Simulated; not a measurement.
A relaxation computed with an electronic-structure code, from input to last step.

```yaml
crystal:
  lattice:
    - [2.0759166327, 1.1985310267, 6.2697992771]
    - [-2.0759166327, 1.1985310267, 6.2697992771]
    - [0.0, -2.3970620535, 6.2697992771]
  atoms:
    - { symbol: Tl, position: [0.75, 0.75, 0.75] }
    - { symbol: Tl, position: [0.25, 0.25, 0.25] }
    - { symbol: S, position: [0.0, 0.0, 0.0] }
basis:
  ecutwfc: 420
kpoints:
  mp_grid: { grid: [6, 6, 6] }
hamiltonian:
  xc: pbe
scf:
  occupations: { method: gaussian, width: 0.1 }
  lower_state_search: "off"
output:
  forces: true
  stress: true
  eigenvalues: true
relax:
  adjacent_minimum: "off"
  f_tol: 0.04
  max_steps: 70
  cell: { stress_tol: 0.4 }
```

```bash
dft run input.yaml --threads 1 --pin off --max-ram 2560MiB --backend cpu --events-out ev --progress --plain --runs-dir out
```

These are results of an electronic-structure code, DFT PBE, scalar-relativistic, plane waves, PAW, not measurements.

Of 5 frames 5 are shown, positions in Å and forces in eV/Å; the SCF threshold varies from step to step. Steps run on the plane waves of an earlier cell, with a Pulay correction in the pressure. The basis is chosen afresh for the last frame, the zero of the energies, and at times for earlier ones too; energy and pressure step there, also at an unchanged geometry.

```xyz
3
Lattice="2.0759 1.1985 6.2698 -2.0759 1.1985 6.2698 0.0000 -2.3971 6.2698" Properties=species:S:1:pos:R:3:forces:R:3 pbc="T T T" step=1 free_energy_over_end_meV_per_atom=30.72 pressure_GPa=2.98
Tl    0.0000    0.0000   14.1070    0.0000    0.0000    0.6442
Tl    0.0000    0.0000    4.7023    0.0000    0.0000   -0.6442
S     0.0000    0.0000    0.0000    0.0000    0.0000    0.0000
3
Lattice="2.0781 1.1998 6.3388 -2.0781 1.1998 6.3388 0.0000 -2.3996 6.3388" Properties=species:S:1:pos:R:3:forces:R:3 pbc="T T T" step=2 free_energy_over_end_meV_per_atom=17.71 pressure_GPa=-0.44
Tl    0.0000    0.0000   14.4575    0.0000    0.0000   -0.4598
Tl    0.0000    0.0000    4.5588    0.0000    0.0000    0.4598
S     0.0000    0.0000    0.0000    0.0000    0.0000    0.0000
3
Lattice="2.1039 1.2147 6.3334 -2.1039 1.2147 6.3334 0.0000 -2.4293 6.3334" Properties=species:S:1:pos:R:3:forces:R:3 pbc="T T T" step=3 free_energy_over_end_meV_per_atom=1.19 pressure_GPa=0.29
Tl    0.0000    0.0000   14.3429    0.0000    0.0000   -0.0195
Tl    0.0000    0.0000    4.6574    0.0000    0.0000    0.0195
S     0.0000    0.0000    0.0000    0.0000    0.0000    0.0000
3
Lattice="2.1116 1.2191 6.4011 -2.1116 1.2191 6.4011 0.0000 -2.4382 6.4011" Properties=species:S:1:pos:R:3:forces:R:3 pbc="T T T" step=4 free_energy_over_end_meV_per_atom=0.29 pressure_GPa=0.11
Tl    0.0000    0.0000   14.4742    0.0000    0.0000   -0.0050
Tl    0.0000    0.0000    4.7292    0.0000    0.0000    0.0050
S     0.0000    0.0000    0.0000    0.0000    0.0000    0.0000
3
Lattice="2.1116 1.2191 6.4011 -2.1116 1.2191 6.4011 0.0000 -2.4382 6.4011" Properties=species:S:1:pos:R:3:forces:R:3 pbc="T T T" step=5 free_energy_over_end_meV_per_atom=0.00 pressure_GPa=0.10
Tl    0.0000    0.0000   14.4742    0.0000    0.0000   -0.0051
Tl    0.0000    0.0000    4.7292    0.0000    0.0000    0.0051
S     0.0000    0.0000    0.0000    0.0000    0.0000    0.0000
```

The start puts this composition into another compound's structure type, which needn't suit it. At the end the space group is R-3m (tolerance 0.05 Å).

The run took 9.6 s on 1 thread of INTEL(R) XEON(R) PLATINUM 8581C CPU @ 2.10GHz (Emerald Rapids) (shared host), peak memory 0.43 GiB.

The k mesh is coarse. Spin–orbit coupling is left out, which can shift energies with elements as heavy as these.